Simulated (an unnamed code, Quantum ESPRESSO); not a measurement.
# Ballistic transmission: B chain with one bond drawn out by 0.3 Å, part 2 of 4

Aim: the zero-bias transmission with pwcond for this junction: B chain with one bond drawn out by 0.3 Å.

Quantum ESPRESSO 7.5; plane-wave DFT, PBE, GBRV ultrasoft pseudopotentials; cross-check by the unnamed code with PAW datasets.

So far. Step 2 (SCF with pw.x): The run needed 21 iterations to bring the estimated error under 1e-07 Ry; the largest force on any atom, held or free, is 4.13 eV/Å.

## Step 3: Transmission with pwcond.x

Level of this step: transmission by pwcond, lead and junction from one cell; plane-wave DFT, PBE, GBRV ultrasoft pseudopotentials (Quantum ESPRESSO).

prefixt takes both regions from one run: the lead from 0 to bdl, the scattering region from bdl to bds (units of alat). ikind = 1 puts the same lead on both sides. The program's T_tot counts both spins in a run without spin; the tables below give T per spin.

cond.in

```
&inputcond
  outdir = './out'
  prefixt = 'scf'
  tran_file = 'cond.dat'
  bdl = 0.6200000000
  bds = 2.5200000000
  ikind = 1
  ewind = 4.0
  epsproj = 1e-05
  nz1 = 7
  energy0 = 2.0
  denergy = -0.1
/
1
  0.00000000 0.00000000 1.00000000
41
```

Command:

```console
$ OMP_NUM_THREADS=1 mpirun -n 2 pwcond.x -in cond.in > cond.out
```

The log of the run:

```text
[banner, memory and clock lines left out]
Program PWCOND v.7.5 starts

          URL

     ./out/scf.save/

     IMPORTANT: XC functional enforced from input :
     Exchange-correlation= PBE
                           (   1   4   3   4   0   0   0)
     Any further DFT definition will be discarded
     Please, verify this is what you really want

     negative rho (up, down):  1.850E-06 0.000E+00
     Reading collected, re-writing distributed wavefunctions

===== INPUT FILE containing all the regions =====

     GEOMETRY:

     lattice parameter (alat)  =      14.1729  a.u.
     the volume                =    7174.3231 (a.u.)^3
     the cross section         =     200.8724 (a.u.)^2
     l of the unit cell        =       2.5200 (alat)
     number of atoms/cell      =           12
     number of atomic types    =            1

     crystal axes: (cart. coord. in units of alat)
               a(1) = (  1.0000  0.0000  0.0000 )
               a(2) = (  0.0000  1.0000  0.0000 )
               a(3) = (  0.0000  0.0000  2.5200 )

   Cartesian axes

     site n.     atom                  positions (alat units)
          1        B      tau(  1)=(  0.5000  0.5000  2.5200  )
          2        B      tau(  2)=(  0.5000  0.5000  0.2067  )
          3        B      tau(  3)=(  0.5000  0.5000  0.4133  )
          4        B      tau(  4)=(  0.5000  0.5000  0.6200  )
          5        B      tau(  5)=(  0.5000  0.5000  0.8267  )
          6        B      tau(  6)=(  0.5000  0.5000  1.0333  )
          7        B      tau(  7)=(  0.5000  0.5000  1.2800  )
          8        B      tau(  8)=(  0.5000  0.5000  1.4867  )
          9        B      tau(  9)=(  0.5000  0.5000  1.6933  )
         10        B      tau( 10)=(  0.5000  0.5000  1.9000  )
         11        B      tau( 11)=(  0.5000  0.5000  2.1067  )
         12        B      tau( 12)=(  0.5000  0.5000  2.3133  )

     nr1s                      =           54
     nr2s                      =           54
     nr3s                      =          135
     nr1sx                     =           54
     nr2sx                     =           54
     nr3sx                     =          135
     nr1                       =           60
     nr2                       =           60
     nr3                       =          150
     nr1x                      =           60
     nr2x                      =           60
     nr3x                      =          150

 _______________________________
  Radii of nonlocal spheres:

     type       ibeta     ang. mom.          radius (alat units)
       B          1         0                    0.0882
       B          2         0                    0.0882
       B          3         1                    0.0882
       B          4         1                    0.0882
----- General information -----

--- T calc. with identical leads (ikind=1) ---

     nrx                       =           54
     nry                       =           54
     nz1                       =            7

     energy0               =         2.0E+00
     denergy               =        -1.0E-01
     nenergy               =         41
     ecut2d                =         3.4E+01
     ewind                 =         4.0E+00
     epsproj               =         1.0E-05

     number of k_|| points=    1
                       cryst. coord.
        k(    1) = (   0.0000000   0.0000000), wk =   1.0000000
----- Information about left/right lead -----

     nocros                   =            8
     noins                    =           16
     norb                     =           32
     norbf                    =           80
     nrz                      =           33

      iorb      type   ibeta   ang. mom.   m       position (alat)
        1        1       1        0        1   taunew(   1)=(  0.5000  0.5000  0.0000)
        2        1       2        0        1   taunew(   2)=(  0.5000  0.5000  0.0000)
        3        1       3        1        1   taunew(   3)=(  0.5000  0.5000  0.0000)
        4        1       3        1        2   taunew(   4)=(  0.5000  0.5000  0.0000)
        5        1       3        1        3   taunew(   5)=(  0.5000  0.5000  0.0000)
        6        1       4        1        1   taunew(   6)=(  0.5000  0.5000  0.0000)
        7        1       4        1        2   taunew(   7)=(  0.5000  0.5000  0.0000)
        8        1       4        1        3   taunew(   8)=(  0.5000  0.5000  0.0000)
        9        1       1        0        1   taunew(   9)=(  0.5000  0.5000  0.2067)
       10        1       2        0        1   taunew(  10)=(  0.5000  0.5000  0.2067)
       11        1       3        1        1   taunew(  11)=(  0.5000  0.5000  0.2067)
       12        1       3        1        2   taunew(  12)=(  0.5000  0.5000  0.2067)
       13        1       3        1        3   taunew(  13)=(  0.5000  0.5000  0.2067)
       14        1       4        1        1   taunew(  14)=(  0.5000  0.5000  0.2067)
       15        1       4        1        2   taunew(  15)=(  0.5000  0.5000  0.2067)
       16        1       4        1        3   taunew(  16)=(  0.5000  0.5000  0.2067)
       17        1       1        0        1   taunew(  17)=(  0.5000  0.5000  0.4133)
       18        1       2        0        1   taunew(  18)=(  0.5000  0.5000  0.4133)
       19        1       3        1        1   taunew(  19)=(  0.5000  0.5000  0.4133)
       20        1       3        1        2   taunew(  20)=(  0.5000  0.5000  0.4133)
       21        1       3        1        3   taunew(  21)=(  0.5000  0.5000  0.4133)
       22        1       4        1        1   taunew(  22)=(  0.5000  0.5000  0.4133)
       23        1       4        1        2   taunew(  23)=(  0.5000  0.5000  0.4133)
       24        1       4        1        3   taunew(  24)=(  0.5000  0.5000  0.4133)
       25        1       1        0        1   taunew(  25)=(  0.5000  0.5000  0.6200)
       26        1       2        0        1   taunew(  26)=(  0.5000  0.5000  0.6200)
       27        1       3        1        1   taunew(  27)=(  0.5000  0.5000  0.6200)
       28        1       3        1        2   taunew(  28)=(  0.5000  0.5000  0.6200)
       29        1       3        1        3   taunew(  29)=(  0.5000  0.5000  0.6200)
       30        1       4        1        1   taunew(  30)=(  0.5000  0.5000  0.6200)
       31        1       4        1        2   taunew(  31)=(  0.5000  0.5000  0.6200)
       32        1       4        1        3   taunew(  32)=(  0.5000  0.5000  0.6200)
    k slab    z(k)  z(k+1)     crossing(iorb=1,norb)
    1   0.0000 0.0188 0.0188   11111111000000000000000000000000
    2   0.0188 0.0376 0.0188   11111111000000000000000000000000
[...]
76   1.3971 1.4157 0.0186   00000000000000000000000000000000000000000000000000000000111111110000000000000000
   77   1.4157 1.4343 0.0186   00000000000000000000000000000000000000000000000000000000111111110000000000000000
   78   1.4343 1.4529 0.0186   00000000000000000000000000000000000000000000000000000000111111110000000000000000
   79   1.4529 1.4716 0.0186   00000000000000000000000000000000000000000000000000000000111111110000000000000000
   80   1.4716 1.4902 0.0186   00000000000000000000000000000000000000000000000000000000111111110000000000000000
   81   1.4902 1.5088 0.0186   00000000000000000000000000000000000000000000000000000000111111110000000000000000
   82   1.5088 1.5275 0.0186   00000000000000000000000000000000000000000000000000000000111111110000000000000000
   83   1.5275 1.5461 0.0186   00000000000000000000000000000000000000000000000000000000111111110000000000000000
   84   1.5461 1.5647 0.0186   00000000000000000000000000000000000000000000000000000000111111110000000000000000
   85   1.5647 1.5833 0.0186   00000000000000000000000000000000000000000000000000000000111111110000000000000000
   86   1.5833 1.6020 0.0186   00000000000000000000000000000000000000000000000000000000000000000000000000000000
   87   1.6020 1.6206 0.0186   00000000000000000000000000000000000000000000000000000000000000001111111100000000
   88   1.6206 1.6392 0.0186   00000000000000000000000000000000000000000000000000000000000000001111111100000000
   89   1.6392 1.6578 0.0186   00000000000000000000000000000000000000000000000000000000000000001111111100000000
   90   1.6578 1.6765 0.0186   00000000000000000000000000000000000000000000000000000000000000001111111100000000
   91   1.6765 1.6951 0.0186   00000000000000000000000000000000000000000000000000000000000000001111111100000000
   92   1.6951 1.7137 0.0186   00000000000000000000000000000000000000000000000000000000000000001111111100000000
   93   1.7137 1.7324 0.0186   00000000000000000000000000000000000000000000000000000000000000001111111100000000
   94   1.7324 1.7510 0.0186   00000000000000000000000000000000000000000000000000000000000000001111111100000000
   95   1.7510 1.7696 0.0186   00000000000000000000000000000000000000000000000000000000000000001111111100000000
   96   1.7696 1.7882 0.0186   00000000000000000000000000000000000000000000000000000000000000001111111100000000
   97   1.7882 1.8069 0.0186   00000000000000000000000000000000000000000000000000000000000000000000000000000000
   98   1.8069 1.8255 0.0186   00000000000000000000000000000000000000000000000000000000000000000000000011111111
   99   1.8255 1.8441 0.0186   00000000000000000000000000000000000000000000000000000000000000000000000011111111
  100   1.8441 1.8627 0.0186   00000000000000000000000000000000000000000000000000000000000000000000000011111111
  101   1.8627 1.8814 0.0186   00000000000000000000000000000000000000000000000000000000000000000000000011111111
  102   1.8814 1.9000 0.0186   00000000000000000000000000000000000000000000000000000000000000000000000011111111
 ngper, shell number =          545          70
 ngper, n2d =          545          97
---  E-Ef =    2.0000000  k =    0.0000000   0.0000000
---  ie =          1  ik =          1
 Nchannels of the left tip =            2
 Right moving states:
   k1(2pi/a)   k2(2pi/a)   E-Ef (eV)
  -0.3396288   0.0000002   2.0000000
  -0.3396288   0.0000002   2.0000000
 Left moving states:
   k1(2pi/a)   k2(2pi/a)   E-Ef (eV)
   0.3396288   0.0000002   2.0000000
   0.3396288   0.0000002   2.0000000

 to transmit
 Band j to band i transmissions and reflections:
    j         i     |T_ij|^2    |R_ij|^2

    1 -->     1     0.85929     0.00001
    1 -->     2     0.00000     0.14070
   Total T_j, R_j =    0.85929  0.14071

    2 -->     1     0.00000     0.14070
    2 -->     2     0.85929     0.00001
   Total T_j, R_j =    0.85929  0.14071

E-Ef(ev), T(x2 spins) =    2.0000000   3.4371486
---  E-Ef =    1.9000000  k =    0.0000000   0.0000000
---  ie =          2  ik =          1
 Nchannels of the left tip =            2
 Right moving states:
   k1(2pi/a)   k2(2pi/a)   E-Ef (eV)
  -0.3512655   0.0000002   1.9000000
  -0.3512655   0.0000002   1.9000000
 Left moving states:
   k1(2pi/a)   k2(2pi/a)   E-Ef (eV)
   0.3512655   0.0000002   1.9000000
   0.3512655   0.0000002   1.9000000

 to transmit
 Band j to band i transmissions and reflections:
    j         i     |T_ij|^2    |R_ij|^2

    1 -->     1     0.85781     0.00003
    1 -->     2     0.00000     0.14216
   Total T_j, R_j =    0.85781  0.14219

    2 -->     1     0.00000     0.14216
    2 -->     2     0.85781     0.00003
   Total T_j, R_j =    0.85781  0.14219

E-Ef(ev), T(x2 spins) =    1.9000000   3.4312334
---  E-Ef =    1.8000000  k =    0.0000000   0.0000000
---  ie =          3  ik =          1
 Nchannels of the left tip =            2
 Right moving states:
   k1(2pi/a)   k2(2pi/a)   E-Ef (eV)
  -0.3631059   0.0000002   1.8000000
  -0.3631059   0.0000002   1.8000000
 Left moving states:
   k1(2pi/a)   k2(2pi/a)   E-Ef (eV)
   0.3631059   0.0000002   1.8000000
   0.3631059   0.0000002   1.8000000

 to transmit
 Band j to band i transmissions and reflections:
    j         i     |T_ij|^2    |R_ij|^2

    1 -->     1     0.85624     0.00005
    1 -->     2     0.00000     0.14371
   Total T_j, R_j =    0.85624  0.14376

    2 -->     1     0.00000     0.14371
    2 -->     2     0.85624     0.00005
   Total T_j, R_j =    0.85624  0.14376

E-Ef(ev), T(x2 spins) =    1.8000000   3.4249494
[... further energies and points left out ...]
---  E-Ef =   -1.8000000  k =    0.0000000   0.0000000
---  ie =         39  ik =          1
 Nchannels of the left tip =            0
 Right moving states:
   k1(2pi/a)   k2(2pi/a)   E-Ef (eV)
 Left moving states:
   k1(2pi/a)   k2(2pi/a)   E-Ef (eV)

 to transmit
          E-Ef(ev), T =   -1.8000000   0.0000000
---  E-Ef =   -1.9000000  k =    0.0000000   0.0000000
---  ie =         40  ik =          1
 Nchannels of the left tip =            0
 Right moving states:
   k1(2pi/a)   k2(2pi/a)   E-Ef (eV)
 Left moving states:
   k1(2pi/a)   k2(2pi/a)   E-Ef (eV)

 to transmit
          E-Ef(ev), T =   -1.9000000   0.0000000
---  E-Ef =   -2.0000000  k =    0.0000000   0.0000000
---  ie =         41  ik =          1
 Nchannels of the left tip =            0
 Right moving states:
   k1(2pi/a)   k2(2pi/a)   E-Ef (eV)
 Left moving states:
   k1(2pi/a)   k2(2pi/a)   E-Ef (eV)

 to transmit
          E-Ef(ev), T =   -2.0000000   0.0000000
   T_tot     2.00000      0.34371E+01
   T_tot     1.90000      0.34312E+01
   T_tot     1.80000      0.34249E+01
   T_tot     1.70000      0.34190E+01
   T_tot     1.60000      0.34143E+01
   T_tot     1.50000      0.34119E+01
   T_tot     1.40000      0.34130E+01
   T_tot     1.30000      0.34189E+01
   T_tot     1.20000      0.34307E+01
   T_tot     1.10000      0.34497E+01
   T_tot     1.00000      0.34768E+01
   T_tot     0.90000      0.35129E+01
   T_tot     0.80000      0.35622E+01
   T_tot     0.70000      0.35826E+01
   T_tot     0.60000      0.36459E+01
   T_tot     0.50000      0.37019E+01
   T_tot     0.40000      0.37536E+01
   T_tot     0.30000      0.37965E+01
   T_tot     0.20000      0.38251E+01
   T_tot     0.10000      0.38344E+01
   T_tot    -0.00000      0.38206E+01
   T_tot    -0.10000      0.37822E+01
   T_tot    -0.20000      0.37205E+01
   T_tot    -0.30000      0.36399E+01
   T_tot    -0.40000      0.35476E+01
   T_tot    -0.50000      0.34516E+01
   T_tot    -0.60000      0.33484E+01
   T_tot    -0.70000      0.31538E+01
   T_tot    -0.80000      0.23204E+01
   T_tot    -0.90000      0.00000E+00
   T_tot    -1.00000      0.00000E+00
   T_tot    -1.10000      0.00000E+00
   T_tot    -1.20000      0.00000E+00
   T_tot    -1.30000      0.00000E+00
   T_tot    -1.40000      0.00000E+00
   T_tot    -1.50000      0.00000E+00
   T_tot    -1.60000      0.00000E+00
   T_tot    -1.70000      0.00000E+00
   T_tot    -1.80000      0.00000E+00
   T_tot    -1.90000      0.00000E+00
   T_tot    -2.00000      0.00000E+00

Note: The following floating-point exceptions are signalling: IEEE_UNDERFLOW_FLAG
Note: The following floating-point exceptions are signalling: IEEE_UNDERFLOW_FLAG
```

Read from the output:

| Property | Result |
| --- | --- |
| lead channels at the Fermi level, one spin | 2 |
| transmission at the Fermi level, one spin | 1.910 |
| conductance | 1.910 G₀ |

Per spin. The open channels by energy, zero at the Fermi level:

| energy (eV) | open channels |
| --- | --- |
| -2.00 | 0 |
| -1.90 | 0 |
| -1.70 | 0 |
| -1.60 | 0 |
| -1.40 | 0 |
| -1.30 | 0 |
| -1.20 | 0 |
| -1.00 | 0 |
| -0.90 | 0 |
| -0.80 | 2 |
| -0.60 | 2 |
| -0.50 | 2 |
| -0.30 | 2 |
| -0.20 | 2 |
| -0.10 | 2 |
| 0.00 | 2 |
| 0.10 | 2 |
| 0.20 | 2 |
| 0.30 | 2 |
| 0.50 | 2 |
| 0.60 | 2 |
| 0.80 | 2 |
| 0.90 | 2 |
| 1.00 | 2 |
| 1.20 | 2 |
| 1.30 | 2 |
| 1.40 | 2 |
| 1.60 | 2 |
| 1.70 | 2 |
| 1.90 | 2 |
| 2.00 | 2 |

Per spin. The transmission by energy, zero at the Fermi level:

energy (eV), transmission and a bar:
```
    -2.00       0.00 
    -1.80       0.00 
    -1.60       0.00 
    -1.40       0.00 
    -1.20       0.00 
    -1.00       0.00 
    -0.90       0.00 
    -0.70       1.58 #########################
    -0.50       1.73 ###########################
    -0.30       1.82 ############################
    -0.10       1.89 ##############################
     0.00       1.91 ##############################
     0.10       1.92 ##############################
     0.30       1.90 ##############################
     0.50       1.85 #############################
     0.70       1.79 ############################
     0.90       1.76 ###########################
     1.00       1.74 ###########################
     1.20       1.72 ###########################
     1.40       1.71 ###########################
     1.60       1.71 ###########################
     1.80       1.71 ###########################
     2.00       1.72 ###########################
```

At no point does T exceed the number of channels.

[end of part 2 of 4]

[Logs are printed without paths, hosts, clocks, repeated set-up lines and the standing remarks that a program may print on its own settings, such as how far it seeks lower states.]

[Hosts, paths, dates, database ids (printed as entryN), source tags and the programs' standing remarks are cut or masked in the printed files.]

[Maps of the electrostatic potential energy from the unnamed code leave out the sawtooth potential of an applied field or a dipole correction, so their vacuum need not be flat; planar profiles and work functions include it.]
